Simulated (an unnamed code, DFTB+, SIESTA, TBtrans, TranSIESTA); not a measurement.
# H2 in line between two Al chains (relaxed at zero bias, lead layers held): electron transport, part 2 of 3

Which level of theory is enough for the transmission of H2 in line between two Al chains (relaxed at zero bias, lead layers held)? The current runs along the third cell vector; the first and last atoms are layers of the leads.

SIESTA 5.4.2, the unnamed code, TranSIESTA 5.4.2, TBtrans 5.4.2 and DFTB+ 25.1; PBE, numerical atomic orbitals (DZP), PseudoDojo norm-conserving files converted to PSML; other levels are named step by step (the session's first sound run).

So far, transmission at the Fermi level: step 3 (the same cell by plane waves) 0.372.

### Step 6. T(E) at 0 V, case PBE, DZP

This step: PBE, numerical atomic orbitals (DZP), PseudoDojo norm-conserving files converted to PSML; open system by non-equilibrium Green functions (TBtrans 5.4.2).

T(E) comes from the Green function of the saved Hamiltonian with both leads attached, energy by energy.

Input file TBT.fdf:

```
TS.Voltage 0 eV
%block TBT.k
  1 0 0 0.0
  0 1 0 0.0
  0 0 1 0.0
%endblock TBT.k
%block TBT.Contour.line
  from -2.0125 eV to 2.0125 eV
  delta 0.025 eV
  method mid-rule
%endblock TBT.Contour.line
TBT.T.Bulk true
TBT.DOS.Gf true
TBT.T.Eig 3
TBT.Elecs.Eta 0.0001 eV
TBT.DOS.A true
TBT.Current.Orb true
%include DEV.fdf
```

Run with:

```bash
> OMP_NUM_THREADS=1 mpirun -n 2 tbtrans TBT.fdf > dzp.tbt0.out
```

Hardware: 2 MPI ranks of Intel Xeon Platinum 8375C at 2.90GHz (Ice Lake), shared host.

This step gave:

- transmission at the Fermi level: 0.2284
- open channels of the lead: 1.998
- conductance: 0.2287 G₀
- thermopower: 2.712 μV/K

One spin; set to 0 where a lead has no channel. The transmission by energy, zero at the Fermi level:

| energy (eV) | transmission |
| --- | --- |
| -2.000 | 0.993 |
| -1.900 | 0.990 |
| -1.800 | 0.988 |
| -1.700 | 0.988 |
| -1.600 | 0.991 |
| -1.500 | 0.996 |
| -1.400 | 1.000 |
| -1.300 | 0.948 |
| -1.200 | 0 |
| -1.100 | 0 |
| -1.000 | 0 |
| -0.900 | 0 |
| -0.800 | 0 |
| -0.700 | 0 |
| -0.600 | 0 |
| -0.500 | 0 |
| -0.400 | 0 |
| -0.300 | 0.243 |
| -0.200 | 0.250 |
| -0.100 | 0.238 |
| 0.000 | 0.228 |
| 0.100 | 0.221 |
| 0.200 | 0.216 |
| 0.300 | 0.213 |
| 0.400 | 0.212 |
| 0.500 | 0.211 |
| 0.600 | 0.211 |
| 0.700 | 0.212 |
| 0.800 | 0.213 |
| 0.900 | 0.217 |
| 1.000 | 0.370 |
| 1.100 | 0.517 |
| 1.200 | 0.657 |
| 1.300 | 0.790 |
| 1.400 | 0.911 |
| 1.500 | 1.02 |
| 1.600 | 1.11 |
| 1.700 | 1.18 |
| 1.800 | 1.24 |
| 1.900 | 1.27 |
| 2.000 | 1.30 |

Mulliken DOS an atom, one spin over height of the atomic layer and energy from the Fermi level.

log10 of the mean of each cell in states/eV. Values, 12 rows by 6 columns:
```
-0.6 -0.3 -1.3 -1.3 -0.3 -0.6
-0.7 -0.3 -1.3 -1.3 -0.3 -0.7
-0.8 -0.3 -1.4 -1.4 -0.3 -0.8
-0.9 -0.3 -1.8 -1.8 -0.3 -0.9
-0.7 -0.2 -1.9 -1.9 -0.2 -0.7
-0.3 -0.1 -1.8 -1.8 -0.1 -0.3
 0.1  0.1 -1.7 -1.7  0.1  0.1
-0.7 -0.8 -2.5 -2.5 -0.8 -0.7
-3.9 -4.6 -5.5 -5.5 -4.6 -3.9
-1.2 -1.0 -1.4 -1.4 -1.0 -1.2
-0.9 -0.8 -1.2 -1.2 -0.8 -0.9
-1.0 -0.9 -1.3 -1.3 -0.9 -1.0
```
Columns: height of the atomic layer (Å) from 10.7 to 19.4 (not evenly spaced); rows upwards: energy from the Fermi level (eV) from -2 to 2.

One spin. The open channels of the lead by energy, zero at the Fermi level:

```csv
energy (eV),open channels of the lead
-2.000,1.000
-1.800,1.000
-1.600,1.000
-1.400,1.000
-1.200,2.5e-7
-1.000,1.1e-8
-0.800,3.6e-9
-0.600,3.4e-9
-0.400,2.5e-6
-0.200,2.00
0.000,2.00
0.200,2.00
0.400,2.00
0.600,2.00
0.800,2.00
1.000,3.00
1.200,3.00
1.400,3.00
1.600,3.00
1.800,3.00
2.000,3.00
```

The density of states, device has structure finer than the step of the table below, so its rows give means over 0.2 eV, whole bins alone (the curve runs from -2 to 2 eV). Peaks (eV: height): -1.27: 2.13, -0.33: 5.75.

One spin; device region. The density of states, device by energy, zero at the Fermi level; means over each step:

```
energy (eV)  density of states, device (states/eV)
       -1.8                                  0.541
       -1.6                                  0.593
       -1.4                                  0.818
       -1.2                                  0.350
       -1.0                                 3.3e-4
       -0.8                                 3.1e-4
       -0.6                                 4.1e-4
       -0.4                                   2.05
       -0.2                                   4.85
        0.0                                   3.44
        0.2                                   2.53
        0.4                                   1.93
        0.6                                   1.53
        0.8                                   1.27
        1.0                                   1.38
        1.2                                   1.47
        1.4                                   1.50
        1.6                                   1.50
        1.8                                   1.48
```

Eigenchannel transmission against energy, zero at the Fermi level:

```csv
energy (eV),channel 1,channel 2,channel 3
-2.000,0.993,8.3e-12,4.9e-12
-1.900,0.990,8.2e-12,5.0e-12
-1.800,0.988,8.0e-12,5.1e-12
-1.700,0.988,7.9e-12,5.3e-12
-1.600,0.991,7.7e-12,5.5e-12
-1.500,0.996,7.6e-12,5.6e-12
-1.400,1.000,7.4e-12,5.8e-12
-1.300,0.948,7.3e-12,6.0e-12
-1.200,2.8e-7,7.0e-12,5.5e-12
-1.100,2.4e-8,7.0e-12,5.3e-12
-1.000,6.8e-9,6.9e-12,5.3e-12
-0.900,2.9e-9,6.7e-12,5.3e-12
-0.800,1.6e-9,6.5e-12,5.3e-12
-0.700,1.0e-9,6.2e-12,5.3e-12
-0.600,7.2e-10,1.9e-11,1.9e-11
-0.500,5.5e-10,2.0e-10,2.0e-10
-0.400,3.0e-8,3.0e-8,4.5e-10
-0.300,0.121,0.121,3.9e-10
-0.200,0.125,0.125,3.6e-10
-0.100,0.119,0.119,3.5e-10
0.000,0.114,0.114,3.6e-10
0.100,0.111,0.111,3.8e-10
0.200,0.108,0.108,4.3e-10
0.300,0.107,0.107,5.2e-10
0.400,0.106,0.106,6.7e-10
0.500,0.105,0.105,9.5e-10
0.600,0.105,0.105,1.5e-9
0.700,0.106,0.106,3.1e-9
0.800,0.107,0.107,9.9e-9
0.900,0.108,0.108,0.00198
1.000,0.152,0.109,0.109
1.100,0.295,0.111,0.111
1.200,0.431,0.113,0.113
1.300,0.558,0.116,0.116
1.400,0.673,0.119,0.119
1.500,0.773,0.123,0.123
1.600,0.854,0.127,0.127
1.700,0.917,0.132,0.132
1.800,0.960,0.138,0.138
1.900,0.987,0.144,0.144
2.000,0.998,0.151,0.151
```

The conductance is 0.229 G0. The largest eigenchannels at the Fermi level pass 0.11 and 0.11. The thermopower is positive, since T(E) falls through the Fermi level. By hand: With G0 = 2e²/h = 77.48 µS, G = 0.229 × 77.48 µS = 17.7 µS, a resistance of 56.4 kΩ. Mott's formula S = −(π²k²T/3e) d ln T/dE has the factor 7.33 µV/K × eV at 300 K; T(−0.05 eV) = 0.2330 and T(+0.05 eV) = 0.2245 give a slope of -0.370 per eV and S ≈ 2.71 µV/K, against 2.71 from the full integral. The shot noise follows from the channels: F = ΣT(1 − T)/ΣT = 0.202 / 0.228 = 0.89.

### Step 7. Self-consistent junction under bias, bias 0.5 V

This step: PBE, numerical atomic orbitals (DZP), PseudoDojo norm-conserving files converted to PSML; open system by non-equilibrium Green functions (TranSIESTA 5.4.2).

The lower lead's level is set to +0.25 eV and the upper one's to -0.25 eV. The run starts from the density of the voltage before, since a large jump in bias often fails to converge.

Input file DEV.fdf:

```
SystemLabel DEV
NumberOfAtoms 14
NumberOfSpecies 2
%block ChemicalSpeciesLabel
  1 13 Al
  2 1 H
%endblock ChemicalSpeciesLabel
LatticeConstant 1.0 Ang
%block LatticeVectors
  9.000000 0.000000 0.000000
  0.000000 9.000000 0.000000
  0.000000 0.000000 30.063800
%endblock LatticeVectors
AtomicCoordinatesFormat Ang
%block AtomicCoordinatesAndAtomicSpecies
  4.500000 4.500000 1.200000 1
  4.500000 4.500000 3.600000 1
  4.500000 4.500000 6.000000 1
  4.500000 4.500000 8.400000 1
  4.500000 4.500000 10.650678 1
  4.500000 4.500000 12.913483 1
  4.500000 4.500000 14.462892 2
  4.500000 4.500000 15.600896 2
  4.500000 4.500000 17.150309 1
  4.500000 4.500000 19.413116 1
  4.500000 4.500000 21.663800 1
  4.500000 4.500000 24.063800 1
  4.500000 4.500000 26.463800 1
  4.500000 4.500000 28.863800 1
%endblock AtomicCoordinatesAndAtomicSpecies
XC.Functional GGA
XC.Authors PBE
PAO.BasisSize DZP
PAO.EnergyShift 0.01 Ry
PAO.SplitNorm 0.15
Mesh.Cutoff 250 Ry
ElectronicTemperature 300 K
Spin non-polarized
MaxSCFIterations 120
SCF.MustConverge true
SCF.DM.Tolerance 0.002
SCF.H.Tolerance 0.03 eV
TS.SCF.DM.Tolerance 0.0001
TS.SCF.H.Tolerance 3.675e-04 Ry
SCF.Mixer.Method Pulay
SCF.Mixer.Weight 0.1
SCF.Mixer.History 4
WriteMullikenPop 1
%block kgrid.MonkhorstPack
  1 0 0 0.0
  0 1 0 0.0
  0 0 5 0.0
%endblock kgrid.MonkhorstPack
%block TS.Elecs
  Left
  Right
%endblock TS.Elecs
%block TS.Elec.Left
  HS ELEC.TSHS
  DM-init bulk
  chemical-potential Left
  semi-inf-direction -A3
  electrode-position 1
  bulk true
  Eta 0.0001 eV
  Out-of-core true
  tbt.Out-of-core false
%endblock TS.Elec.Left
%block TS.Elec.Right
  HS ELEC.TSHS
  DM-init bulk
  chemical-potential Right
  semi-inf-direction +A3
  electrode-position end -1
  bulk true
  Eta 0.0001 eV
  Out-of-core true
  tbt.Out-of-core false
%endblock TS.Elec.Right
%block TS.ChemPots
  Left
  Right
%endblock TS.ChemPots
%block TS.ChemPot.Left
  mu V/2
  contour.eq
    begin
      C-Left
      T-Left
    end
%endblock TS.ChemPot.Left
%block TS.Contour.C-Left
  part circle
  from -30.0 eV + V/2 to -10 kT + V/2
  points 25
  method g-legendre
%endblock TS.Contour.C-Left
%block TS.Contour.T-Left
  part tail
  from prev to inf
  points 10
  method g-fermi
%endblock TS.Contour.T-Left
%block TS.ChemPot.Right
  mu -V/2
  contour.eq
    begin
      C-Right
      T-Right
    end
%endblock TS.ChemPot.Right
%block TS.Contour.C-Right
  part circle
  from -30.0 eV - V/2 to -10 kT - V/2
  points 25
  method g-legendre
%endblock TS.Contour.C-Right
%block TS.Contour.T-Right
  part tail
  from prev to inf
  points 10
  method g-fermi
%endblock TS.Contour.T-Right
TS.Elecs.Neglect.Principal true
TS.Contours.Eq.Pole 2.5 eV
%block TS.Contours.nEq
  neq
%endblock TS.Contours.nEq
%block TS.Contour.nEq.neq
  part line
  from -|V|/2 - 5 kT to |V|/2 + 5 kT
  delta 0.02 eV
  method mid-rule
%endblock TS.Contour.nEq.neq
SaveElectrostaticPotential true
DM.UseSaveDM true
SolutionMethod transiesta
TS.Voltage 0.5 eV
TS.SCF.dQ.Converge false
TS.Contours.nEq.Eta 0.005 eV
```

Run with:

```bash
> OMP_NUM_THREADS=1 mpirun -n 2 siesta DEV.fdf > dzp.scf0.5.out
```

This step gave:

```yaml
excess_charge_of_the_open_region: -0.0195 e
```

Electrostatic, mean over the points within 1.5 Å of the atoms' projections. Table of potential energy less that at 0 V, bias 0.5 V by z:

```csv
z (Å),"potential energy less that at 0 V, bias 0.5 V (eV)"
0,0.250
1,0.230
2,0.207
3,0.181
4,0.154
5,0.129
6,0.115
7,0.141
8,0.216
9,0.126
10,-0.255
11,-0.344
12,-0.0188
13,0.162
14,0.0742
15,-0.0484
16,-0.163
17,-0.251
18,-0.286
19,-0.260
20,-0.260
21,-0.252
22,-0.252
23,-0.231
24,-0.213
25,-0.207
26,-0.207
27,-0.212
28,-0.221
29,-0.234
```

The open region is not held to a fixed charge; it ends 0.019 electron under neutrality, which is small. The potential overshoots the leads' levels inside the junction.

### Step 8. Transmission and current under bias, bias 0.5 V

This step: PBE, numerical atomic orbitals (DZP), PseudoDojo norm-conserving files converted to PSML; open system by non-equilibrium Green functions (TBtrans 5.4.2).

The transmission is formed anew from the Hamiltonian under bias, and the current is its integral weighted by the difference of the leads' Fermi functions.

TBT.fdf: that of step 6 with these lines changed.

```diff
@@ -1,2 +1,2 @@
-TS.Voltage 0 eV
+TS.Voltage 0.5 eV
 %block TBT.k
```

Run with:

```bash
> OMP_NUM_THREADS=1 mpirun -n 2 tbtrans TBT.fdf > dzp.tbt0.5.out
```

Numbers from this step:

- transmission at the Fermi level: 0.09881
- current: 2.97e-6 A, both spins

One spin; bias 0.5 V; set to 0 where a lead has no channel. Table of transmission by energy, zero at the mean Fermi level:

```
energy (eV)  transmission
     -2.000         0.989
     -1.800         0.980
     -1.600         0.927
     -1.400             0
     -1.200             0
     -1.000             0
     -0.800             0
     -0.600             0
     -0.400             0
     -0.200             0
      0.000        0.0988
      0.200         0.118
      0.400         0.140
      0.600         0.165
      0.800         0.193
      1.000         0.221
      1.200         0.715
      1.400          1.10
      1.600          1.25
      1.800          1.32
      2.000          1.34
```

The current is 2.97 μA for both spins, so I/V is 0.0768 G0. TBtrans prints one spin, half of that. It rests on the potential of the step before, which overshoots the leads' levels, so it shares that doubt.

### Step 9. The open system under bias, bias 1 V

This step: PBE, numerical atomic orbitals (DZP), PseudoDojo norm-conserving files converted to PSML; open system by non-equilibrium Green functions (TranSIESTA 5.4.2).

The bias moves on to 1 V from the last converged density.

DEV.fdf: that of step 7 with these lines changed.

```diff
@@ -137,3 +137,3 @@
 SolutionMethod transiesta
-TS.Voltage 0.5 eV
+TS.Voltage 1.0 eV
 TS.SCF.dQ.Converge false
```

Run with:

```bash
> OMP_NUM_THREADS=1 mpirun -n 2 siesta DEV.fdf > dzp.scf1.out
```

Numbers from this step:

```yaml
excess_charge_of_the_open_region: -0.0629 e
```

Electrostatic, mean over the points within 1.5 Å of the atoms' projections. Table of potential energy less that at 0 V, bias 1 V by z:

```csv
z (Å),"potential energy less that at 0 V, bias 1 V (eV)"
0,0.501
1,0.464
2,0.421
3,0.374
4,0.327
5,0.285
6,0.271
7,0.341
8,0.475
9,0.231
10,-0.557
11,-0.990
12,-0.504
13,-0.135
14,-0.146
15,-0.268
16,-0.393
17,-0.493
18,-0.543
19,-0.521
20,-0.519
21,-0.505
22,-0.504
23,-0.467
24,-0.435
25,-0.422
26,-0.422
27,-0.430
28,-0.447
29,-0.470
```

The open region is not held to a fixed charge; it ends 0.063 electron under neutrality, which can shift levels. The potential in the middle of the channel lies nearer to the level of the second (high z) lead than halfway; the runs don't show the cause. The potential overshoots the leads' levels inside the junction.

### Step 10. Transmission and current under bias, bias 1 V

This step: PBE, numerical atomic orbitals (DZP), PseudoDojo norm-conserving files converted to PSML; open system by non-equilibrium Green functions (TBtrans 5.4.2).

TBT.fdf: that of step 8 with these lines changed.

```diff
@@ -1,2 +1,2 @@
-TS.Voltage 0.5 eV
+TS.Voltage 1.0 eV
 %block TBT.k
```

Run with:

```bash
> OMP_NUM_THREADS=1 mpirun -n 2 tbtrans TBT.fdf > dzp.tbt1.out
```

Numbers from this step:

```yaml
transmission_at_the_fermi_level: 1.95e-5
current: 2.62e-6 A, both spins
```

One spin; bias 1 V; set to 0 where a lead has no channel. Transmission against energy, zero at the mean Fermi level:

```csv
energy (eV),transmission
-2.000,0.937
-1.900,0.911
-1.800,0.747
-1.700,0
-1.600,0
-1.500,0
-1.400,0
-1.300,0
-1.200,0
-1.100,0
-1.000,0
-0.900,0
-0.800,5.3e-6
-0.700,0
-0.600,0
-0.500,0
-0.400,0
-0.300,0
-0.200,0
-0.100,0
0.000,0
0.100,0
0.200,0.0541
0.300,0.0872
0.400,0.117
0.500,0.148
0.600,0.178
0.700,0.208
0.800,0.237
0.900,0.264
1.000,0.287
1.100,0.306
1.200,0.322
1.300,0.335
1.400,0.571
1.500,1.22
1.600,1.27
1.700,1.29
1.800,1.30
1.900,1.30
2.000,1.31
```

The current is 2.62 μA for both spins, so I/V is 0.0338 G0. TBtrans prints one spin, half of that. It rests on the potential of the step before, which overshoots the leads' levels, so it shares that doubt.

### Step 11. Current against voltage

This step: PBE, numerical atomic orbitals (DZP), PseudoDojo norm-conserving files converted to PSML; open system by non-equilibrium Green functions (SIESTA post-processed).

The currents of all voltages are gathered, beside the estimate that a fixed zero-bias T(E) would give.

Current through one cell, both spins against bias:

| bias (V) | self-consistent (μA) | from the zero-bias transmission (μA) |
| --- | --- | --- |
| 0.000 | 0 | 0 |
| 0.500 | 2.97 | 8.93 |
| 1.000 | 2.62 | 15.1 |

### Step 12. Self-consistent junction, 0 V, case basis SZP

This step: PBE, numerical atomic orbitals (SZP), PseudoDojo norm-conserving files converted to PSML; open system by non-equilibrium Green functions (TranSIESTA 5.4.2).

Changed here: basis SZP. A smaller basis is cheaper as a rule and a larger one more complete; the conductance shows what that is worth. The electrode was run again at this level first.

DEV.fdf: that of step 9 with these lines changed.

```diff
@@ -32,3 +32,3 @@
 XC.Authors PBE
-PAO.BasisSize DZP
+PAO.BasisSize SZP
 PAO.EnergyShift 0.01 Ry
@@ -38,3 +38,3 @@
 Spin non-polarized
-MaxSCFIterations 120
+MaxSCFIterations 200
 SCF.MustConverge true
@@ -43,6 +43,6 @@
 TS.SCF.DM.Tolerance 0.0001
-TS.SCF.H.Tolerance 3.675e-04 Ry
+TS.SCF.H.Tolerance 2.205e-04 Ry
 SCF.Mixer.Method Pulay
 SCF.Mixer.Weight 0.1
-SCF.Mixer.History 4
+SCF.Mixer.History 10
 WriteMullikenPop 1
@@ -137,3 +137,3 @@
 SolutionMethod transiesta
-TS.Voltage 1.0 eV
+TS.Voltage 0 eV
 TS.SCF.dQ.Converge false
```

Run with:

```bash
> OMP_NUM_THREADS=1 mpirun -n 2 siesta DEV.fdf > szp.scf0.out
```

Hardware: 2 MPI ranks.

This step gave:

- orbitals: 116
- excess charge of the open region: 0.0621 e

The open region is not held to a fixed charge; it ends 0.062 electron over neutrality, which can shift levels.

### Step 13. T(E) at 0 V, case basis SZP

This step: PBE, numerical atomic orbitals (SZP), PseudoDojo norm-conserving files converted to PSML; open system by non-equilibrium Green functions (TBtrans 5.4.2).

TBT.fdf: that of step 10 with these lines changed.

```diff
@@ -1,2 +1,2 @@
-TS.Voltage 1.0 eV
+TS.Voltage 0 eV
 %block TBT.k
```

Run with:

```bash
> OMP_NUM_THREADS=1 mpirun -n 2 tbtrans TBT.fdf > szp.tbt0.out
```

One spin; set to 0 where a lead has no channel. The transmission by energy, zero at the Fermi level:

| energy (eV) | transmission |
| --- | --- |
| -2.000 | 0.972 |
| -1.900 | 0.963 |
| -1.800 | 0.955 |
| -1.700 | 0.946 |
| -1.600 | 0.938 |
| -1.500 | 0.930 |
| -1.400 | 0.915 |
| -1.300 | 0.770 |
| -1.200 | 0 |
| -1.100 | 0 |
| -1.000 | 0 |
| -0.900 | 0 |
| -0.800 | 0 |
| -0.700 | 0 |
| -0.600 | 0 |
| -0.500 | 0 |
| -0.400 | 0 |
| -0.300 | 0.228 |
| -0.200 | 0.281 |
| -0.100 | 0.274 |
| 0.000 | 0.258 |
| 0.100 | 0.243 |
| 0.200 | 0.231 |
| 0.300 | 0.222 |
| 0.400 | 0.216 |
| 0.500 | 0.213 |
| 0.600 | 0.211 |
| 0.700 | 0.211 |
| 0.800 | 0.213 |
| 0.900 | 0.302 |
| 1.000 | 0.423 |
| 1.100 | 0.538 |
| 1.200 | 0.649 |
| 1.300 | 0.758 |
| 1.400 | 0.862 |
| 1.500 | 0.961 |
| 1.600 | 1.05 |
| 1.700 | 1.13 |
| 1.800 | 1.20 |
| 1.900 | 1.26 |
| 2.000 | 1.30 |

The conductance is 0.258 G0, 13 % over that of the case PBE, DZP. The largest eigenchannels at the Fermi level pass 0.13 and 0.13. The thermopower is positive, since T(E) falls through the Fermi level. By hand: Mott's formula S = −(π²k²T/3e) d ln T/dE has the factor 7.33 µV/K × eV at 300 K; T(−0.05 eV) = 0.2663 and T(+0.05 eV) = 0.2502 give a slope of -0.626 per eV and S ≈ 4.59 µV/K, against 4.42 from the full integral.

### Step 14. The junction as a periodic cell, case GFN1-xTB

This step: GFN1-xTB Hamiltonian of the periodic cell between leads' self-energies (DFTB+ 25.1).

Changed here: GFN1-xTB. A cheaper Hamiltonian on the same geometry shows what the approximation costs. The periodic cell gives self-consistent charges, from which the Hamiltonian is then written out; one principal layer of the lead was run in the same way.

Input file dftb_in.hsd:

```
Geometry = GenFormat {
  <<< "geo.gen"
}
Hamiltonian = xTB {
  Method = "GFN1-xTB"
  SccTolerance = 1e-06
  MaxSccIterations = 300
  Mixer = Broyden {
    MixingParameter = 0.1
  }
  Filling = Fermi {
    Temperature [K] = 300
  }
  KPointsAndWeights = SupercellFolding {
    1 0 0
    0 1 0
    0 0 2
    0.0 0.0 0.0
  }
}
Options {
  WriteChargesAsText = Yes
}
Analysis {
  MullikenAnalysis = Yes
  PrintForces = Yes
}
ParserOptions {
  ParserVersion = 14
}
```

Input file geo.gen:

```
14 S
  Al H
   1 1     4.500000     4.500000     1.200000
   2 1     4.500000     4.500000     3.600000
   3 1     4.500000     4.500000     6.000000
   4 1     4.500000     4.500000     8.400000
   5 1     4.500000     4.500000    10.650678
   6 1     4.500000     4.500000    12.913483
   7 2     4.500000     4.500000    14.462892
   8 2     4.500000     4.500000    15.600896
   9 1     4.500000     4.500000    17.150309
  10 1     4.500000     4.500000    19.413116
  11 1     4.500000     4.500000    21.663800
  12 1     4.500000     4.500000    24.063800
  13 1     4.500000     4.500000    26.463800
  14 1     4.500000     4.500000    28.863800
  0.0 0.0 0.0
  9.000000 0.000000 0.000000
  0.000000 9.000000 0.000000
  0.000000 0.000000 30.063800
```

Run with:

```bash
> OMP_NUM_THREADS=2 dftb+ > dftb.out
```

This step gave:

- Fermi energy: -6.485 eV

(Part 2 of 3 ends here.)

[Logs are printed without paths, hosts, clocks, repeated set-up lines and the standing remarks that a program may print on its own settings, such as how far it seeks lower states.]

[Hosts, paths, dates, database ids (printed as entryN), source tags and the programs' standing remarks are cut or masked in the printed files.]
